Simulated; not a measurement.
**Calculated Sr-87 nuclear quadrupole resonance for Sr2B5H3O11**

Cell: an entry of the Crystallography Open Database (COD), ions relaxed with PBE at fixed cell.

```cif
data_Sr2B5H3O11
_symmetry_space_group_name_H-M 'C2'
_symmetry_Int_Tables_number 5
_cell_length_a 10.2342
_cell_length_b 8.0240
_cell_length_c 6.3898
_cell_angle_alpha 90.000
_cell_angle_beta 127.882
_cell_angle_gamma 90.000
loop_
_atom_site_label
_atom_site_type_symbol
_atom_site_symmetry_multiplicity
_atom_site_Wyckoff_symbol
_atom_site_fract_x
_atom_site_fract_y
_atom_site_fract_z
Sr Sr 4 c 0.2032 0.0307 0.9138
B3 B 4 c 0.4267 0.7479 0.7452
B5 B 2 b 0.5000 0.9165 0.5000
B6 B 4 c 0.2666 0.0000 0.5075
H8 H 2 a 0.5000 0.2573 0.0000
H9 H 4 c 0.4834 0.2227 0.7127
O11 O 4 c 0.1443 0.1066 0.4528
O13 O 4 c 0.2975 0.8702 0.6732
O15 O 2 a 0.5000 0.6692 0.0000
O16 O 4 c 0.5680 0.2560 0.8963
O18 O 4 c 0.5541 0.8239 0.7378
O20 O 4 c 0.3563 0.0267 0.4164
```

One atom of each set is listed; the run and its k-mesh use a cell of 21 atoms with edges of 6.50, 6.50, 6.39 Å.

Method: Kohn–Sham DFT, r2SCAN, plane waves and PAW, scalar-relativistic, 500 eV cutoff, Γ-centred 4×4×4 k-points, Fermi–Dirac smearing 0.02 eV.

Sr-87: I = 9/2, Q = 305.0 mb (year-2017 value). Static lattice, zero field.

Q: The simulated lines lie at 2.17, 2.27, 3.59, 4.45, 4.85 MHz. What are |C_Q|, η and |V_zz| at Sr?

A: For I = 9/2 and η = 0 the lines are |C_Q|/24 times 1, 2, 3 and 4; η shifts the lowest up most. At large η the states mix, and weaker lines appear at sums of the main ones; lines under 5 % of the strongest are left out. Here |C_Q| = 29.4 MHz, η = 0.36 and |V_zz| = 3.99 × 10²¹ V/m². The calculation gives V_zz negative; the lines don't show the sign. The site has 9 O at 2.57–2.88 Å.

The largest force is 0.4 eV/Å, so the atoms aren't at the calculated equilibrium and relaxing them would move these values. Without spin–orbit coupling (the program notes it for Sr) the gradients can shift by some per cent, and by up to a factor of two, as the program warns. The entry's hydrogen positions were far off; the other atoms hardly move on relaxation.

Timing: the run behind this (21 atoms in its input) took 2 min of wall time on one thread of AMD EPYC 7R43 (Zen 3). Launch command: `dft run input.yaml --threads 1 --pin off --max-ram 3072MiB --backend cpu --events-out ev --progress --plain --runs-dir out`. The host was shared with other jobs. The program was a development build.
